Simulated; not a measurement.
All numbers below come from DFT PBE, scalar-relativistic, plane waves, PAW. Settings: cutoff 420 eV, Γ-centred meshes spaced at most about 0.3 Å⁻¹, and about 0.25 Å⁻¹ or finer for metals (2π included), Gaussian smearing. No spin polarisation in the final relaxations.

Each of these unrelaxed guesses is relaxed in cell and atoms within its symmetry. A guess keeps its type if space group and coordination stay and the shape of the cell changes little (axis ratios within about 15 %, angles within 6°); the volume may change.

1. Sn2TeS3

```
Sn Te S
1.0
     3.13489    1.80993    5.22910
    -3.13489    1.80993    5.22910
     0.00000   -3.61986    5.22910
Sn Te S
2 1 3
Direct
  0.12220 0.12220 0.12220
  0.87780 0.87780 0.87780
  0.50000 0.50000 0.50000
  0.00000 0.50000 0.50000
  0.50000 0.00000 0.50000
  0.50000 0.50000 0.00000
```

2. AlGa2Sb3

```
Al Ga Sb
1.0
     4.38884    0.00000    0.00000
    -2.19442    3.80084    0.00000
     0.00000    0.00000    8.20231
Al Ga Sb
1 2 3
Direct
  0.00000 0.00000 0.00000
  0.66667 0.33333 0.24807
  0.66667 0.33333 0.75193
  0.00000 0.00000 0.50000
  0.33333 0.66667 0.00000
  0.33333 0.66667 0.50000
```

3. Ca2TaO2

```
Ca Ta O
1.0
    -1.77972    1.77972    5.58617
     1.77972   -1.77972    5.58617
     1.77972    1.77972   -5.58617
Ca Ta O
2 1 2
Direct
  0.35300 0.35300 0.00000
  0.64700 0.64700 0.00000
  0.00000 0.00000 0.00000
  0.50000 0.00000 0.50000
  0.00000 0.50000 0.50000
```

4. Sc4GeSe

```
Sc Ge Se
1.0
     3.82355    0.00000    0.00000
     0.00000    3.82355    0.00000
     0.00000    0.00000    5.03032
Sc Ge Se
4 1 1
Direct
  0.24856 0.93670 0.50000
  0.75144 0.06330 0.50000
  0.06330 0.24856 0.50000
  0.93670 0.75144 0.50000
  0.00000 0.00000 0.00000
  0.00000 0.00000 0.50000
```

5. Hf4C

```
Hf C
1.0
     3.08569    0.00000    0.00000
    -1.54285    2.67229    0.00000
     0.00000    0.00000    9.92199
Hf C
4 1
Cartesian
  0.0000 1.7815 8.5910
  0.0000 1.7815 3.7386
  1.5428 0.8908 1.3310
  1.5428 0.8908 6.1834
  0.0000 0.0000 0.0000
```

Question: Which guesses survive the relaxation?

Answer: Guesses 3 and 5 keep their type.

| guess | kept | start group | end group | V start (Å³/atom) | V end | b/a and c/a, end over start | nearest neighbours start | nearest neighbours end |
| --- | --- | --- | --- | --- | --- | --- | --- | --- |
| 1 | no | R-3m | R-3m | 29.7 | 26.3 | 1.00, 1.81 | S 6, Sn 16, Te 6 | S 4, Sn 9, Te 6 |
| 2 | no | P-6m2 | P-6m2 | 22.8 | 24.4 | 1.00, 0.62 | Al 3, Ga 12, Sb 3 | Al 11, Ga 8, Sb 11 |
| 3 | yes | I4/mmm | I4/mmm | 14.2 | 19.3 | 1.00, 0.93 | Ca 4, O 2, Ta 4 | Ca 4, O 2, Ta 4 |
| 4 | no | P4/m | P4/m | 12.3 | 34.7 | 1.00, 0.60 | Ge 10, Sc 1, Se 4 | Ge 2, Sc 1, Se 6 |
| 5 | yes | P-3m1 | P-3m1 | 16.4 | 18.9 | 1.00, 0.99 | C 6, Hf 3/12 | C 6, Hf 3/12 |

Neighbours count within 15 % of an atom's shortest distance; end groups are read at 0.02 Å (0.05 Å in metals).

These runs have no spin–orbit coupling, which can matter for Hf, Sb, Ta and Te. In Ca2TaO2 I4/mmm an odd number of electrons in the primitive cell allows no gap without spin; a larger cell or a magnetic state could open one. Cells relaxed within their symmetry can be saddle points.

In counts of neighbours, a slash parts the counts of unlike sites.

Time and hardware: 5 of the runs behind this (PBE cell relaxation; inputs of 5 to 6 atoms) needed 5 to 11 min of wall time each (median 5.2 min), on one thread of Intel Xeon at 2.5 GHz (Skylake/Cascade Lake) or Intel Xeon at 2.7 GHz. Launch command: `dft run input.yaml --threads 1 --pin off --max-ram 2560MiB --backend cpu --events-out ev --progress --plain --runs-dir out`. The hosts were shared, and the program was a development build.
